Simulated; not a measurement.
This input for YbAg (CsCl-type structure) was spoiled on purpose:

```yaml
crystal:
  lattice:
    - [3.6156132813, 0.0, 0.0]
    - [0.0, 3.6156132813, 0.0]
    - [0.0, 0.0, 3.6156132813]
  atoms:
    - { symbol: YBx, position: [0.0, 0.0, 0.0] }
    - { symbol: Ag, position: [0.5, 0.5, 0.5] }
basis:
  ecutwfc: 500
  ecutrho_ratio: 4
kpoints:
  mp_grid: { grid: [10, 10, 10] }
hamiltonian:
  xc: r2scan
scf:
  occupations: { method: gaussian, width: 0.05 }
  max_iter: 100
output:
  forces: true
  stress: true
```

Launched as:
```sh
dft run input.yaml --threads 2 --pin off --max-ram 2662MiB --backend cpu --events-out ev --progress --plain --runs-dir out
```

Task: What is wrong with it?

Result: An unknown element. Against the sound input: crystal.atoms[0].symbol: "Yb" → "YBx" (the cap on iterations is only a precaution).

What the program printed:

```
Error: YAML parse error: error: line 7 column 17: `YBx` is not an element symbol (H … Og, case-exact)
```

The input was refused before any iteration. It ran for 0.02 s on 2 threads of Arm Neoverse V2, on a shared host, peak memory 0.02 GiB. The run before the change (r²SCAN, 500 eV, 10×10×10 mesh) gave:

```tsv
run	P (GPa)	gap on the mesh (eV)	cell moment (μB)	largest force component (eV/Å)
sound	0.0	metal	–	0.000
```

The start was a prototype's sites filled with these elements; the Crystallography Open Database holds the compound in this structure.

Of that run: Without a U the 4f levels of Yb lie too near the Fermi level, so their share of the states there, and what hangs on it, is overstated. Spin polarisation wasn't allowed in this run, so with an open shell this may not be the ground state.
